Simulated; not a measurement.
Input, command and steps of a relaxation.

```yaml
crystal:
  lattice:
    - [3.5611643492, 0.0, 0.0]
    - [-1.7805821746, 3.0840587935, 0.0]
    - [0.0, 0.0, 8.1584559835]
  atoms:
    - { symbol: Ti, position: [0.7198, 0.0, 0.6666666667] }
    - { symbol: Ti, position: [0.0, 0.7198, 0.3333333333] }
    - { symbol: Ti, position: [0.2802, 0.2802, 0.0] }
    - { symbol: Si, position: [0.4889, 0.0, 0.1666666667] }
    - { symbol: Si, position: [0.0, 0.4889, 0.8333333333] }
    - { symbol: Si, position: [0.5111, 0.5111, 0.5] }
basis:
  ecutwfc: 420
kpoints:
  mp_grid: { grid: [6, 6, 2] }
hamiltonian:
  xc: pbe
scf:
  occupations: { method: gaussian, width: 0.1 }
  lower_state_search: "off"
output:
  forces: true
  stress: true
  eigenvalues: true
relax:
  adjacent_minimum: "off"
  f_tol: 0.04
  max_steps: 70
  cell: { stress_tol: 0.4 }
```

```bash
dft run input.yaml --threads 1 --pin off --max-ram 2560MiB --backend cpu --events-out ev --progress --plain --runs-dir out
```

Theory: DFT PBE, scalar-relativistic, plane waves, PAW.

Of 7 frames 7 are shown, positions in Å and forces in eV/Å; the SCF threshold varies from step to step. Steps run on the plane waves of an earlier cell, with a Pulay correction in the pressure. The basis is chosen afresh for the last frame, the zero of the energies, and at times for earlier ones too; energy and pressure step there, also at an unchanged geometry.

```xyz
6
Lattice="3.5612 0.0000 0.0000 -1.7806 3.0841 0.0000 0.0000 0.0000 8.1585" Properties=species:S:1:pos:R:3:forces:R:3 pbc="T T T" step=1 free_energy_over_end_meV_per_atom=1383.52 pressure_GPa=36.48
Ti    2.5633    0.0000    5.4390   -0.1356    0.0000    0.0000
Ti   -1.2817    2.2199    2.7195    0.0678   -0.1174    0.0000
Ti    0.4989    0.8642    0.0000    0.0678    0.1174    0.0000
Si    1.7411    0.0000    1.3597    8.9918    0.0000    0.0000
Si   -0.8705    1.5078    6.7987   -4.4959    7.7871    0.0000
Si    0.9101    1.5763    4.0792   -4.4959   -7.7871    0.0000
6
Lattice="3.5954 0.0000 0.0000 -1.7977 3.1137 0.0000 0.0000 0.0000 8.4460" Properties=species:S:1:pos:R:3:forces:R:3 pbc="T T T" step=2 free_energy_over_end_meV_per_atom=532.21 pressure_GPa=15.43
Ti    2.5760    0.0000    5.6307    0.1639    0.0000    0.0000
Ti   -1.2880    2.2309    2.8153   -0.0819    0.1419    0.0000
Ti    0.5097    0.8828    0.0000   -0.0819   -0.1419    0.0000
Si    1.9546    0.0000    1.4077    5.1524    0.0000    0.0000
Si   -0.9773    1.6927    7.0384   -2.5762    4.4621    0.0000
Si    0.8204    1.4210    4.2230   -2.5762   -4.4621    0.0000
6
Lattice="3.6308 0.0000 0.0000 -1.8154 3.1444 0.0000 0.0000 0.0000 8.4600" Properties=species:S:1:pos:R:3:forces:R:3 pbc="T T T" step=3 free_energy_over_end_meV_per_atom=154.04 pressure_GPa=6.18
Ti    2.6154    0.0000    5.6400   -0.4595    0.0000    0.0000
Ti   -1.3077    2.2650    2.8200    0.2297   -0.3979    0.0000
Ti    0.5077    0.8793    0.0000    0.2297    0.3979    0.0000
Si    2.1724    0.0000    1.4100    2.1556    0.0000    0.0000
Si   -1.0862    1.8814    7.0500   -1.0778    1.8668    0.0000
Si    0.7292    1.2630    4.2300   -1.0778   -1.8668    0.0000
6
Lattice="3.7034 0.0000 0.0000 -1.8517 3.2073 0.0000 0.0000 0.0000 8.1041" Properties=species:S:1:pos:R:3:forces:R:3 pbc="T T T" step=4 free_energy_over_end_meV_per_atom=21.47 pressure_GPa=3.45
Ti    2.5596    0.0000    5.4027   -0.6987    0.0000    0.0000
Ti   -1.2798    2.2167    2.7014    0.3494   -0.6051    0.0000
Ti    0.5719    0.9906    0.0000    0.3494    0.6051    0.0000
Si    2.4179    0.0000    1.3507    0.0624    0.0000    0.0000
Si   -1.2089    2.0940    6.7534   -0.0312    0.0540    0.0000
Si    0.6428    1.1133    4.0520   -0.0312   -0.0540    0.0000
6
Lattice="3.7250 0.0000 0.0000 -1.8625 3.2259 0.0000 0.0000 0.0000 8.3469" Properties=species:S:1:pos:R:3:forces:R:3 pbc="T T T" step=5 free_energy_over_end_meV_per_atom=1.77 pressure_GPa=-1.76
Ti    2.4846    0.0000    5.5646   -0.0094    0.0000    0.0000
Ti   -1.2423    2.1517    2.7823    0.0047   -0.0082    0.0000
Ti    0.6202    1.0742    0.0000    0.0047    0.0082    0.0000
Si    2.4827    0.0000    1.3911   -0.0003    0.0000    0.0000
Si   -1.2413    2.1501    6.9557    0.0002   -0.0003    0.0000
Si    0.6211    1.0758    4.1734    0.0002    0.0003    0.0000
6
Lattice="3.6899 0.0000 0.0000 -1.8449 3.1955 0.0000 0.0000 0.0000 8.3722" Properties=species:S:1:pos:R:3:forces:R:3 pbc="T T T" step=6 free_energy_over_end_meV_per_atom=0.33 pressure_GPa=0.14
Ti    2.4596    0.0000    5.5815    0.0037    0.0000    0.0000
Ti   -1.2298    2.1301    2.7907   -0.0019    0.0032    0.0000
Ti    0.6151    1.0654    0.0000   -0.0019   -0.0032    0.0000
Si    2.4598    0.0000    1.3954    0.0027    0.0000    0.0000
Si   -1.2299    2.1303    6.9768   -0.0014    0.0024    0.0000
Si    0.6150    1.0653    4.1861   -0.0014   -0.0024    0.0000
6
Lattice="3.6899 0.0000 0.0000 -1.8449 3.1955 0.0000 0.0000 0.0000 8.3722" Properties=species:S:1:pos:R:3:forces:R:3 pbc="T T T" step=7 free_energy_over_end_meV_per_atom=0.00 pressure_GPa=0.17
Ti    2.4596    0.0000    5.5815    0.0037    0.0000    0.0000
Ti   -1.2298    2.1301    2.7907   -0.0019    0.0032    0.0000
Ti    0.6151    1.0654    0.0000   -0.0019   -0.0032    0.0000
Si    2.4598    0.0000    1.3954    0.0027    0.0000    0.0000
Si   -1.2299    2.1303    6.9768   -0.0014    0.0024    0.0000
Si    0.6150    1.0653    4.1861   -0.0014   -0.0024    0.0000
```

The start puts this composition into another compound's structure type, which needn't suit it. At the end the space group is R-3m (tolerance 0.05 Å).

It took 35 s on 1 thread of Intel(R) Xeon(R) Platinum 8488C (Sapphire Rapids) (shared host), peak memory 0.38 GiB.

The k mesh is coarse.